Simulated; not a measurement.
**Cd4TeSe3: rattling a relaxed structure**

The cell was found from a structure generator's guess, not taken from experiment.

All numbers below come from an electronic-structure code, DFT PBE, scalar-relativistic, plane waves, PAW. Settings: cutoff 420 eV, Γ-centred mesh 6×6×6 on the computed 8-atom cell, Gaussian smearing of 0.02 eV; no spin polarisation.

The cell below (8 atoms, space group P-43m (No. 215)) is relaxed within its symmetry.

```yaml
crystal:
  lattice:
    - [6.30232, 0.00000, 0.00000]
    - [0.00000, 6.30232, 0.00000]
    - [0.00000, 0.00000, 6.30232]
  atoms:
    - { symbol: Cd, position: [0.75841, 0.75841, 0.75841] }
    - { symbol: Cd, position: [0.75841, 0.24159, 0.24159] }
    - { symbol: Cd, position: [0.24159, 0.75841, 0.24159] }
    - { symbol: Cd, position: [0.24159, 0.24159, 0.75841] }
    - { symbol: Te, position: [0.50000, 0.50000, 0.50000] }
    - { symbol: Se, position: [0.00000, 0.00000, 0.50000] }
    - { symbol: Se, position: [0.00000, 0.50000, 0.00000] }
    - { symbol: Se, position: [0.50000, 0.00000, 0.00000] }
```

For the test it was strained at random (σ = 1.5 % a component), the atoms were moved at random (σ = 0.15 Å), and all was relaxed again on a coarse 2×2×2 mesh (in the run’s order of axes) with 0.10 eV smearing, with no symmetry imposed.

These runs have no spin–orbit coupling, which can matter for Te.

Problem. Does it come back?

Solution. It returns, within 1 meV/atom of the unmoved cell on that mesh and with the same symmetry when read at 0.1 Å (P1 at 0.01 Å, so small strains and shifts remain). No instability shows in this cell; modes of other wave vectors, which need another repeat, aren't tested.

Wall-clock times with 8 atoms in the input, where recorded: PBE single point, 8.6 s; PBE cell relaxation (2 runs), 87 s to 5.3 min each. They ran on one thread of Intel Xeon at 2.5 GHz (Skylake/Cascade Lake). Launch command: `dft run input.yaml --threads 1 --pin off --max-ram 2560MiB --backend cpu --events-out ev --progress --plain --runs-dir out`. This isn't a like-for-like benchmark. The hosts were shared, so the times are rough. The program was a development build.
